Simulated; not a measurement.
# RbLaS2: energy above given cell and pressure against volume ratio

All results are calculated. Plane-wave density functional theory, PAW datasets, Gaussian smearing 0.05 eV: equation of state, the given cell scaled in volume with shape and atoms relaxed at each volume.

The cell before it is scaled or strained (space group R-3m, No. 166):
```
cell vectors (Å)
   2.1640     1.2494     7.6829
  -2.1640     1.2494     7.6829
   0.0000    -2.4988     7.6829
atoms (fractions of the cell vectors)
Rb  0.50000  0.50000  0.50000
La  0.00000  0.00000  0.00000
S   0.26750  0.26750  0.26750
S   0.73250  0.73250  0.73250
```

Settings of every row: paw set soft_2; functional PBE; spin treatment none; moment partition spheres; spin axis none; wave cutoff 420 eV; k mesh 10x10x10; symmetry use detected.

Atom hubbard u: 0 on all atoms.

```csv
row,volume ratio,V (Å³/atom),energy above given cell (meV per atom),pressure (GPa)
1,0.945,29.445,11.83,2.345
2,0.96,29.912,6.05,1.628
3,0.98,30.535,?,?
4,1,31.158,0,-0.008
5,1.02,31.781,1.4,-0.698
6,1.04,32.405,5.32,-1.311
7,1.07,33.339,15.34,-2.109
8,1.1,34.274,29.64,-2.778
```

Question: what energy above given cell and pressure should row 3 give?

Worked fit of energy above given cell. Take u = (V_r/V)^(2/3) − 1 with V_r = 31.781 Å³ an atom, which is twice the finite (Eulerian) strain; such expansions in the strain, on which the Birch-Murnaghan equation of state is built, carry the rest volume and the bulk modulus. The shown rows have u = 0.05221, 0.04123, 0.01329, 0, -0.01288, -0.0314, -0.0491. Least squares give energy above given cell = 1.395 − 207.02 × u + 7641.5 × u² + 2896 × u³ meV per atom; a parabola predicts inner rows, each left out in turn, worse (root mean square 0.095 against 0.0045 meV per atom). All shown rows lie on it to the printed digit. Its lowest point lies at u = 0.0134, or V = 31.15 Å³ an atom, and the curvature there gives the bulk modulus with shape and atoms relaxed, B = (4/9)(1 + u)² E″(u)/V = 36.4 GPa. The withheld row has u = 0.02702, so the fit gives 1.395 − 207.02 × (0.02702) + 7641.5 × (0.02702)² + 2896 × (0.02702)³ = 1.44 meV per atom.

The calculation gave 1.44 meV per atom. The fit meets it to the printed digit.

Worked fit of pressure. Take u = (V_r/V)^(2/3) − 1 with V_r = 31.781 Å³ an atom, which is twice the finite (Eulerian) strain; such expansions in the strain, on which the Birch-Murnaghan equation of state is built, carry the rest volume and the bulk modulus. The shown rows have u = 0.05221, 0.04123, 0.01329, 0, -0.01288, -0.0314, -0.0491. Least squares give pressure = −0.6972 + 49.716 × u + 156.32 × u² + 142 × u³ GPa; a parabola predicts inner rows, each left out in turn, worse (root mean square 0.0048 against 0.0011 GPa). The rows lie off it by 0.000, 0.000, 0.001, -0.001, 0.001, 0.000, 0.000. The pressure vanishes at u = 0.0134, or V = 31.15 Å³ an atom, and there the bulk modulus with shape and atoms relaxed is B = −V dP/dV = (2/3)(1 + u) dP/du = 36.5 GPa. The withheld row has u = 0.02702, so the fit gives −0.6972 + 49.716 × (0.02702) + 156.32 × (0.02702)² + 142 × (0.02702)³ = 0.763 GPa.

The calculation gave 0.763 GPa. The fit meets it to the printed digit.

Wall times with 4 atoms in the input, where recorded: PBE fixed-volume relaxation (7 runs), 37 to 49 s each; PBE single point, 55 s. They ran on 2 threads of Arm Neoverse V1. Launch command: `dft run input.yaml --threads 2 --pin off --max-ram 2662MiB --backend cpu --events-out ev --progress --plain --runs-dir out`. This isn't a like-for-like benchmark. The hosts were shared with other jobs. The program was a development build.
